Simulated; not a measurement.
An ordered 4-atom cell of ZnSnN₂ on the wurtzite lattice (P3m1) was relaxed with 4 functionals in a plane-wave code, cell and atoms free, the symmetry of the start kept (meshes: PBE 12×12×4, r2SCAN 12×12×4, PBEsol 12×12×4, LDA 12×12×4). These are computed values for a spin-unpolarised cell that may be hypothetical; none is a measurement.

The r2SCAN result:
```yaml
crystal:
  lattice:
    - [3.38847, 0.00000, 0.00000]
    - [-1.69423, 2.93450, 0.00000]
    - [0.00000, 0.00000, 5.46457]
  atoms:
    - { symbol: Zn, position: [0.33333, 0.66667, 0.98423] }
    - { symbol: Sn, position: [0.66667, 0.33333, 0.51410] }
    - { symbol: N, position: [0.33333, 0.66667, 0.36853] }
    - { symbol: N, position: [0.66667, 0.33333, 0.88313] }
```

The symmetry is P3m1 (No. 156, trigonal); a = 3.388 Å, c = 5.465 Å in the conventional setting, 13.58 Å³ an atom. Zn is surrounded by 4 N at 2.03–2.10 Å; Sn is surrounded by 4 N at 2.02–2.11 Å; N is surrounded by 1 Zn at 2.10 Å and 3 Sn at 2.11 Å; N is surrounded by 1 Sn at 2.02 Å and 3 Zn at 2.03 Å.

Question: Order the functionals by the relaxed volume, smallest first.
A. LDA
B. PBEsol
C. PBE
D. r2SCAN

Answer: A (13.10 Å³/atom), B (13.49 Å³/atom), D (13.58 Å³/atom), C (14.04 Å³/atom).

Question: What lattice does LDA give?

Answer: a = 3.348 Å, c = 5.398 Å; the volume differs by -3.6 % from r2SCAN's. Around Zn lie 4 N at 2.01–2.05 Å; around Sn lie 4 N at 2.01–2.09 Å; around N lie 1 Zn at 2.05 Å and 3 Sn at 2.09 Å (further sites aren't listed).

Question: How does the cell change with PBE?

Answer: a = 3.422 Å, c = 5.537 Å; the volume differs by +3.3 % from r2SCAN's. Zn has 4 N at 2.05–2.13 Å; Sn has 4 N at 2.04–2.14 Å; N has 1 Zn at 2.13 Å and 3 Sn at 2.14 Å (further sites aren't listed).

Question: Held at the r2SCAN cell, what mean stress do LDA and PBE find, and does its sign point to their own minimum?

Answer: Yes. LDA -4.94 GPa, and its relaxed volume is -3.6 % from r2SCAN's; PBE +4.73 GPa, and its relaxed volume is +3.3 % from r2SCAN's. Compression counts positive, so a positive stress asks for a larger cell.

Wall times with 4 atoms in the input: LDA single point, 16 s; PBE band structure, 18 s; PBEsol relaxation, 55 s; LDA relaxation, 56 s; PBE relaxation, 78 s; r2SCAN relaxation, 2 min. They ran on 2 threads of Arm Neoverse N1. Launch command: `dft run input.yaml --threads 2 --pin off --max-ram 2211MiB --backend cpu --events-out ev --progress --plain --runs-dir out`. Each time covers all that its run computed. The hosts were shared, and the program was a development build.
